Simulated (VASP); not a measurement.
# Cu (Cmce) in VASP: a series of runs

The runs below take Cu through single point, with r2SCAN.

All numbers are computed with VASP 6.6.1; they aren't measurements. Logs are shortened: lines on timing, memory, paths and dates and some standing lists are left out, and cuts for length are marked.

### Step 1. The structure

Symmetry: Cmce, No. 64, orthorhombic system. Conventional cell: a = 2.836 Å, b = 8.997 Å, c = 3.753 Å, α = 90.00°, β = 90.00°, γ = 90.00°. Around Cu (site symmetry m) lie 3 Cu at 1.86 to 1.89 Å.

The cell was built by a generator and needn't be a form met in nature.

### Step 2. Single point, r2SCAN

Contents of POSCAR:

```
Cu
1.0
    1.4180567933     -4.4983674713      0.0000000000
    1.4180567933      4.4983674713      0.0000000000
    0.0000000000      0.0000000000      3.7529237189
Cu
4
Direct
    0.0980000000      0.9020000000      0.9100000000
    0.5980000000      0.4020000000      0.5900000000
    0.9020000000      0.0980000000      0.0900000000
    0.4020000000      0.5980000000      0.4100000000
```

Contents of INCAR.step1:

```
SYSTEM = Cu
ALGO = Normal ; EDIFF = 1E-4
ENCUT = 520 ; GGA = PE
ISMEAR = 0 ; LASPH = .TRUE.
LCHARG = .FALSE. ; LREAL = .FALSE.
LWAVE = .TRUE. ; NBANDS = 30
NELM = 100 ; PREC = Accurate
SIGMA = 0.1
```

Contents of INCAR.step2:

```
SYSTEM = Cu
ALGO = Normal ; EDIFF = 1E-6
ENCUT = 520 ; ISIF = 2
ISMEAR = 0 ; ISTART = 1
LASPH = .TRUE. ; LCHARG = .FALSE.
LMIXTAU = .TRUE. ; LREAL = .FALSE.
LWAVE = .FALSE. ; METAGGA = R2SCAN
NBANDS = 30 ; NELM = 100
PREC = Accurate ; SIGMA = 0.1
```

Contents of KPOINTS:

```
k-points
0
G
  6 6 6
  0 0 0
```

Potentials or basis: VASP PAW PBE potentials, release 64 (Cu).

On the command line:

```console
cat potpaw_PBE.64/Cu/POTCAR > POTCAR
cp INCAR.step1 INCAR
mpirun -np 1 vasp_std > vasp.out
cp INCAR.step2 INCAR
mpirun -np 1 vasp_std > vasp.out
```

OUTCAR:

```text
SYSTEM = Cu
   EDIFF = 1E-6
   ENCUT = 520
   ISIF = 2
   ISMEAR = 0
   ISTART = 1
   LASPH = .TRUE.
   LREAL = .FALSE.
   METAGGA = R2SCAN
   NELM = 100
   PREC = Accurate

 ion  position               nearest neighbor table
   1  0.098  0.902  0.910-   2 1.86   2 1.86   3 1.89
   2  0.598  0.402  0.590-   1 1.86   1 1.86   4 1.89
   3  0.902  0.098  0.090-   4 1.86   4 1.86   1 1.89
   4  0.402  0.598  0.410-   3 1.86   3 1.86   2 1.89

  LATTYP: Found a base centered orthorhombic cell.
 ALAT       =     2.8361135866
 B/A-ratio  =     3.1722054381
 C/A-ratio  =     1.3232628399

  Lattice vectors:

 A1 = (   1.4180567933,  -4.4983674713,   0.0000000000)
 A2 = (   1.4180567933,   4.4983674713,   0.0000000000)
 A3 = (   0.0000000000,   0.0000000000,   3.7529237189)

Analysis of symmetry for initial positions (statically):
=====================================================================
 Subroutine PRICEL returns:
 Original cell was already a primitive cell.

 Routine SETGRP: Setting up the symmetry group for a
 base centered orthorhombic supercell.

 Subroutine GETGRP returns: Found  8 space group operations
 (whereof  4 operations were pure point group operations)
 out of a pool of  8 trial point group operations.

The static configuration has the point symmetry C_2h.
 The point group associated with its full space group is D_2h.

Analysis of symmetry for dynamics (positions and initial velocities):
=====================================================================
 Subroutine PRICEL returns:
 Original cell was already a primitive cell.

 Routine SETGRP: Setting up the symmetry group for a
 base centered orthorhombic supercell.

 Subroutine GETGRP returns: Found  8 space group operations
 (whereof  4 operations were pure point group operations)
 out of a pool of  8 trial point group operations.

The dynamic configuration has the point symmetry C_2h.
 The point group associated with its full space group is D_2h.

 Subroutine INISYM returns: Found  8 space group operations
 (whereof  4 operations are pure point group operations),
 and found     1 'primitive' translations

----------------------------------------------------------------------------------------

                                     Primitive cell

  volume of cell :      47.8794

  direct lattice vectors                    reciprocal lattice vectors
     1.418056793 -4.498367471  0.000000000     0.352595187 -0.111151435  0.000000000
     1.418056793  4.498367471  0.000000000     0.352595187  0.111151435  0.000000000
     0.000000000  0.000000000  3.752923719     0.000000000  0.000000000  0.266458920

  length of vectors
     4.716587217  4.716587217  3.752923719     0.369699888  0.369699888  0.266458920

  position of ions in fractional coordinates (direct lattice)
     0.098000000  0.902000000  0.910000000
     0.598000000  0.402000000  0.590000000
     0.902000000  0.098000000  0.090000000
     0.402000000  0.598000000  0.410000000

  ion indices of the primitive-cell ions
   primitive index   ion index
                 1           1
                 2           2
                 3           3
                 4           4

----------------------------------------------------------------------------------------

 KPOINTS: k-points

Automatic generation of k-mesh.
 Grid dimensions read from file:
 generate k-points for:    6    6    6

 Generating k-lattice:

  Cartesian coordinates                     Fractional coordinates (reciprocal lattice)
     0.058765864 -0.018525239  0.000000000     0.166666667  0.000000000  0.000000000
     0.058765864  0.018525239  0.000000000     0.000000000  0.166666667  0.000000000
     0.000000000  0.000000000  0.044409820     0.000000000  0.000000000  0.166666667

  Length of vectors
     0.061616648  0.061616648  0.044409820

  Shift w.r.t. Gamma in fractional coordinates (k-lattice)
     0.000000000  0.000000000  0.000000000

 Subroutine IBZKPT returns following result:
 ===========================================

 Found     52 irreducible k-points:

 Following reciprocal coordinates:
            Coordinates               Weight
  0.000000  0.000000  0.000000      1.000000
  0.166667 -0.000000  0.000000      4.000000
  0.333333  0.000000  0.000000      4.000000
  0.500000  0.000000  0.000000      2.000000
  0.166667  0.166667  0.000000      2.000000
  0.333333  0.166667  0.000000      4.000000
[... 16 lines left out ...]
  0.333333  0.333333  0.166667      4.000000
  0.500000  0.333333  0.166667      8.000000
 [... further k-points ...]
   k-points           NKPTS =     52   k-points in BZ     NKDIM =     52   number of bands    NBANDS=     30
   number of dos      NEDOS =    301   number of ions     NIONS =      4
   total plane-waves  NPLWV =  36288
   dimension x,y,z NGX =    36 NGY =   36 NGZ =   28
   dimension x,y,z NGXF=    72 NGYF=   72 NGZF=   56
   ions per type =               4
   NGX,Y,Z   is equivalent  to a cutoff of  12.69, 12.69, 12.40 a.u.
   NGXF,Y,Z  is equivalent  to a cutoff of  25.38, 25.38, 24.81 a.u.
 SYSTEM =  Cu
   PREC   = accura    normal or accurate (medium, high low for compatibility)
   ISTART =      1    job   : 0-new  1-cont  2-samecut
   ICHARG =      0    charge: 1-file 2-atom 10-const
   ISPIN  =      1    spin polarized calculation?
   LNONCOLLINEAR =      F non collinear calculations
   LSORBIT =      F    spin-orbit coupling
   LASPH  =      T    aspherical Exc in radial PAW
   ENCUT  =  520.0 eV  38.22 Ry    6.18 a.u.   8.77  8.77  6.98*2*pi/ulx,y,z
   NELM   =    100;   NELMIN=  2; NELMDL=  0     # of ELM steps
   EDIFF  = 0.1E-05   stopping-criterion for ELM
   LREAL  =      F    real-space projection
   EDIFFG = 0.1E-04   stopping-criterion for IOM
   NSW    =      0    number of steps for IOM
   IBRION =     -1    ionic relax: 0-MD 1-quasi-New 2-CG
   NFREE  =      0    steps in history (QN), initial steepest desc. (CG)
   ISIF   =      2    stress and relaxation
   ISYM   =      2    0-nonsym 1-usesym 2-fastsym
   POTIM  = 0.5000    time-step for ionic-motion
   TEBEG  =    0.0;   TEEND  =   0.0 temperature during run
   PSTRESS=    0.0 pullay stress
   NELECT =      44.0000    total number of electrons
   NUPDOWN=      -1.0000    fix difference up-down
   EMIN   =  10.00;   EMAX   =-10.00  energy-range for DOS
   EFERMI =   0.00;   METHOD = LEGACY
   ISMEAR =     0;   SIGMA  =   0.10  broadening in eV -4-tet -1-fermi 0-gaus
   EFERMI_NEDOS =   21; number of points for ismear=-14 and -15
   IALGO  =     38    algorithm
   IMIX   =      4    mixing-type and parameters
     AMIX     =   0.40;   BMIX     =  1.00
     AMIX_MAG =   1.60;   BMIX_MAG =  1.00
  volume/ion in A,a.u.               =      11.97        80.78
  Fermi-wavevector in a.u.,A,eV,Ry     =   1.591633  3.007750 34.467583  2.533296
  Thomas-Fermi vector in A             =   2.690143
   LORBIT       =      0    0 simple, 1 ext, 2 COOP (PROOUT), +10 PAW based schemes
   METAGGA = R2SCAN    functional components
   LHFCALC =     F    Hartree Fock is set to
   AEXX    =    0.0000 exact exchange contribution
   IVDW    =     0    specifies the selected vdW correction
   LEPSILON=     F    determine dielectric tensor
   LRPA    =     F    only Hartree local field effects (RPA)
 non-spin polarized calculation
 Gauss-broadening in eV      SIGMA  =   0.10
  energy-cutoff  :      520.00
  volume of cell :       47.88
 maximum number of plane-waves:      1310
   NGX = 17   NGY = 17   NGZ = 13

 number of electron      44.0000022 magnetization

 Free energy of the ion-electron system (eV)
  ---------------------------------------------------
  ext. energy  EPLUGINS =         0.00000000
  ---------------------------------------------------
  free energy    TOTEN  =       -32.69047259 eV

  energy without entropy =      -32.68277206  energy(sigma->0) =      -32.68662233

 E-fermi :   7.2035     XC(G=0): -13.2288

 val. band max:        7.1959927514   @ k =   0.5000   0.1667   0.3333
 cond. band min:       7.2475097102   @ k =  -0.3333   0.3333   0.5000
 fundamental gap:      0.0515169588
 Fermi energy:         7.2034816529

 k-point     1 :       0.0000    0.0000    0.0000
  band No.  band energies     occupation
      1      -2.2328      2.00000
      2       0.7788      2.00000
      3       1.1200      2.00000
      4       1.6465      2.00000
      5       1.6795      2.00000
      6       1.7171      2.00000
[... 22 lines left out ...]
     29      20.0281      0.00000
     30      20.4275      0.00000

 k-point     2 :       0.1667   -0.0000    0.0000
  band No.  band energies     occupation
      1      -1.6156      2.00000
      2       0.8631      2.00000
      3       1.3327      2.00000
      4       1.5198      2.00000
      5       1.7691      2.00000
      6       2.0138      2.00000
[... 22 lines left out ...]
     29      18.3421      0.00000
     30      20.8331      0.00000

 k-point     3 :       0.3333    0.0000    0.0000
  band No.  band energies     occupation
      1       0.0361      2.00000
      2       1.0215      2.00000
      3       1.7141      2.00000
      4       1.7316      2.00000
      5       1.8654      2.00000
      6       2.1358      2.00000
[... 22 lines left out ...]
     29      17.8689      0.00000
     30      20.3381      0.00000

 k-point     4 :       0.5000    0.0000    0.0000
  band No.  band energies     occupation
      1       1.1324      2.00000
      2       1.1324      2.00000
      3       1.8784      2.00000
      4       1.8784      2.00000
      5       2.1456      2.00000
      6       2.1456      2.00000
[... 616 lines left out ...]
     29      20.9763      0.00000
     30      22.1707      0.00000

 k-point    23 :       0.3333    0.3333    0.1667
  band No.  band energies     occupation
      1       0.6484      2.00000
      2       1.0122      2.00000
      3       1.7371      2.00000
      4       1.8466      2.00000
      5       1.9082      2.00000
      6       2.0786      2.00000
[... 22 lines left out ...]
     29      18.1263      0.00000
     30      18.5111      0.00000

 k-point    24 :       0.5000    0.3333    0.1667
  band No.  band energies     occupation
      1      -0.5410      2.00000
      2       0.9350      2.00000
      3       1.1643      2.00000
      4       1.5388      2.00000
      5       1.8125      2.00000
      6       1.9724      2.00000
[... 22 lines left out ...]
     29      20.3332      0.00000
     30      21.3353      0.00000

 [... further k-points ...]

------------------------ aborting loop because EDIFF is reached ----------------------------------------

  FORCE on cell =-STRESS in cart. coord.  units (eV):
  Direction    XX          YY          ZZ          XY          YZ          ZX
  --------------------------------------------------------------------------------------
  -------------------------------------------------------------------------------------
  Total       36.0519162     21.1342009     28.6092820      0.0000000     -0.0000000      0.0000000
  in kB     1206.3981104    707.2095671    957.3467199      0.0000000     -0.0000000      0.0000000
  external PRESSURE =     956.9847991 kB  Pullay stress =       0.0000000 kB

 VOLUME and BASIS-vectors are now :
 -----------------------------------------------------------------------------
  energy-cutoff  :      520.00
  volume of cell :       47.88
      direct lattice vectors                 reciprocal lattice vectors
     1.418056793 -4.498367471  0.000000000     0.352595187 -0.111151435  0.000000000
     1.418056793  4.498367471  0.000000000     0.352595187  0.111151435  0.000000000
     0.000000000  0.000000000  3.752923719     0.000000000  0.000000000  0.266458920

 POSITION                                       TOTAL-FORCE (eV/Angst)
 -----------------------------------------------------------------------------------
      1.41806      3.61669      3.41516         0.000000     -7.468255      9.089640
      1.41806     -0.88168      2.21422         0.000000     -7.468255     -9.089640
      1.41806     -3.61669      0.33776         0.000000      7.468255     -9.089640
      1.41806      0.88168      1.53870         0.000000      7.468255      9.089640
 -----------------------------------------------------------------------------------
    total drift:                                0.000000     -0.000000      0.000000

  FREE ENERGIE OF THE ION-ELECTRON SYSTEM (eV)
  ---------------------------------------------------
  free  energy   TOTEN  =       -32.6904725929 eV

  energy  without entropy=      -32.6827720572  energy(sigma->0) =      -32.68662233
```

Run time: 2.1 min. Hardware: 1 thread of Intel Xeon 6975P-C (Granite Rapids), shared host; peak memory 0.21 GiB.

Results:

| Quantity | Value |
| --- | --- |
| Free energy | -32.6905 eV |
| Pressure | 95.7 GPa |
| Largest force | 11.764 eV/Å |
| Band gap on the k mesh | none (metal or under the smearing width) |

Forces in eV/Å, atoms in the order of the input:
```
Cu   0.000 -7.468  9.090
Cu   0.000 -7.468 -9.090
Cu   0.000  7.468 -9.090
Cu   0.000  7.468  9.090
```

Stress tensor (GPa, compression positive):
```
120.64   0.00   0.00
  0.00  70.72   0.00
  0.00   0.00  95.73
```

Levels at points of the mesh, in eV from the Fermi level:
```tsv
k point	band 19	band 20	band 21	band 22	band 23	band 24	band 25	band 26
(0.00, 0.00, 0.00)	-1.03	-0.89	-0.84	-0.62	1.54	3.67	5.22	10.80
(0.50, 0.00, 0.00)	-1.24	-1.24	-0.86	-0.86	2.54	2.54	7.51	7.51
(0.50, 0.50, 0.00)	-1.34	-0.89	-0.84	-0.62	4.62	6.10	6.39	6.94
(0.00, 0.00, 0.50)	-1.18	-1.18	-1.15	-1.15	2.77	2.77	4.96	4.96
(0.50, 0.00, 0.50)	-1.23	-1.23	-0.56	-0.56	2.56	2.56	4.34	4.34
(0.50, 0.50, 0.50)	-1.25	-1.25	-1.18	-1.18	-0.52	-0.52	11.68	11.68
```

Caveat: the k mesh is coarse (spacing up to 0.39 Å⁻¹), so the values aren't converged; the pressure on the cell as given is tens of GPa; the PAW data sets were made with another functional, which shifts forces and pressure a little.

### Step 3. Single point, r2SCAN

This run uses another cell than the first one, of 12.03 Å³/atom, 1.005 times its volume.

Contents of POSCAR:

```
Cu
1.0
    1.2870373706     -4.4723709675      0.0000000000
    1.2870373706      4.4723709675      0.0000000000
    0.0000000000      0.0000000000      4.1816004859
Cu
4
Direct
    0.1330705585      0.8669294415      1.0000049442
    0.6330705585      0.3669294415      0.4999950558
    0.8669294415      0.1330705585     -0.0000049442
    0.3669294415      0.6330705585      0.5000049442
```

Contents of INCAR.step1:

```
SYSTEM = Cu
PREC = Accurate
ENCUT = 520
ISMEAR = 0
SIGMA = 0.1
LREAL = .FALSE.
LASPH = .TRUE.
NELM = 100
NBANDS = 30
GGA = PE
ALGO = Normal
EDIFF = 1E-4
LWAVE = .TRUE.
LCHARG = .FALSE.
```

Contents of INCAR.step2:

```
SYSTEM = Cu
PREC = Accurate
ENCUT = 520
EDIFF = 1E-6
ISMEAR = 0
SIGMA = 0.1
LREAL = .FALSE.
LASPH = .TRUE.
NELM = 100
ALGO = Normal
ISIF = 2
LWAVE = .FALSE.
LCHARG = .FALSE.
METAGGA = R2SCAN
LMIXTAU = .TRUE.
NBANDS = 30
ISTART = 1
```

Contents of KPOINTS:

```
Automatic mesh
0
G
  6 6 4
  0 0 0
```

Potentials or basis: VASP PAW PBE potentials, release 64 (Cu).

On the command line:

```console
cat potpaw_PBE.64/Cu/POTCAR > POTCAR
cp INCAR.step1 INCAR
mpirun -np 1 vasp_std > vasp.out
cp INCAR.step2 INCAR
mpirun -np 1 vasp_std > vasp.out
```

Wall time 1.9 min (1 thread of Intel Xeon 6975P-C (Granite Rapids), shared host); peak memory 0.21 GiB.

Results (log left out):

| Item | Value |
| --- | --- |
| Free energy | -42.5702 eV |
| Pressure | 0.7 GPa |
| Largest force | 0.010 eV/Å |
| Band gap on the k mesh | none (metal or under the smearing width) |

Forces in eV/Å, atoms in the order of the input:
```
Cu   0.000  0.010  0.000
Cu   0.000  0.010  0.000
Cu   0.000 -0.010  0.000
Cu   0.000 -0.010  0.000
```

Stress tensor (GPa, compression positive):
```
0.87 0.00 0.00
0.00 0.42 0.00
0.00 0.00 0.73
```

Levels at points of the mesh, in eV from the Fermi level:
```csv
k point,band 19,band 20,band 21,band 22,band 23,band 24,band 25,band 26
"(0.00, 0.00, 0.00)",-1.55,-1.42,-1.37,-1.27,-0.82,2.78,4.13,6.38
"(0.50, 0.00, 0.00)",-1.58,-1.58,-0.04,-0.04,3.01,3.01,8.11,8.11
"(0.50, 0.50, 0.00)",-1.69,-1.50,-1.45,-1.34,2.04,2.94,4.77,4.81
"(0.00, 0.00, 0.50)",-2.02,-2.02,-2.02,-2.02,2.30,2.30,3.54,3.54
"(0.50, 0.00, 0.50)",-1.49,-1.49,0.13,0.13,2.09,2.09,3.92,3.92
"(0.50, 0.50, 0.50)",-1.76,-1.76,-1.71,-1.71,-1.59,-1.59,11.79,11.79
```

Caveat: the k mesh is coarse (spacing up to 0.42 Å⁻¹), so the values aren't converged; the PAW data sets were made with another functional, which shifts forces and pressure a little.

### Step 4. Single point, r2SCAN

This run uses another cell than the first one: it holds 8 atoms, not 4.

Contents of POSCAR:

```
Cu
1.0
    4.5443379597      0.0000000000      0.0000000000
    0.0000000000      4.5443379597      0.0000000000
    0.0000000000      0.0000000000      4.5443379597
Cu
8
Direct
    0.5000000000      0.5000000000      0.5000000000
    0.0000000000      0.0000000000      0.0000000000
    0.2500000000      0.0000000000      0.5000000000
    0.5000000000      0.2500000000      0.0000000000
    0.5000000000      0.7500000000      0.0000000000
    0.7500000000      0.0000000000      0.5000000000
    0.0000000000      0.5000000000      0.7500000000
    0.0000000000      0.5000000000      0.2500000000
```

Contents of INCAR.step1:

```
PREC = Accurate ; ENCUT = 520
ISMEAR = 0 ; SIGMA = 0.1
LREAL = False ; LASPH = True
NELM = 100 ; NBANDS = 54
GGA = PE ; ALGO = Normal
EDIFF = 1E-4 ; LWAVE = True
LCHARG = False
```

Contents of INCAR.step2:

```
PREC = Accurate ; ENCUT = 520
EDIFF = 1E-6 ; ISMEAR = 0
SIGMA = 0.1 ; LREAL = False
LASPH = True ; NELM = 100
ALGO = Normal ; ISIF = 2
LWAVE = False ; LCHARG = True
METAGGA = R2SCAN ; LMIXTAU = True
LELF = True ; LVHAR = True
NBANDS = 54 ; ISTART = 1
```

Contents of KPOINTS:

```
Automatic mesh
0
Gamma
  8 8 8
```

On the command line:

```console
cat potpaw_PBE.64/Cu/POTCAR > POTCAR
cp INCAR.step1 INCAR
mpirun -np 1 vasp_std > vasp.out
cp INCAR.step2 INCAR
mpirun -np 1 vasp_std > vasp.out
```

It took 5 min on 1 thread of Intel Xeon Platinum 8488C (Sapphire Rapids), shared host; peak memory 0.28 GiB.

Results (log left out):

```
Free energy            : -85.7597 eV
Pressure               : 0.4 GPa
Band gap on the k mesh : none (metal or under the smearing width)
```

Levels at points of the mesh, in eV from the Fermi level:
| k point | band 41 | band 42 | band 43 | band 44 | band 45 | band 46 | band 47 | band 48 |
| --- | --- | --- | --- | --- | --- | --- | --- | --- |
| (0.00, 0.00, 0.00) | -1.80 | -0.20 | -0.20 | -0.20 | 1.14 | 1.14 | 1.33 | 6.81 |
| (0.50, 0.00, 0.00) | -1.55 | -1.55 | 0.73 | 0.73 | 1.09 | 1.09 | 2.93 | 2.93 |
| (0.50, 0.50, 0.00) | -1.80 | -1.67 | -1.67 | -1.49 | 1.17 | 2.77 | 2.77 | 3.72 |
| (0.50, 0.50, 0.50) | -1.10 | -1.10 | -1.10 | -1.10 | -1.10 | -1.10 | -0.87 | -0.87 |

Caveat: the PAW data sets were made with another functional, which shifts forces and pressure a little.

(Part 1 of 2 ends here.)
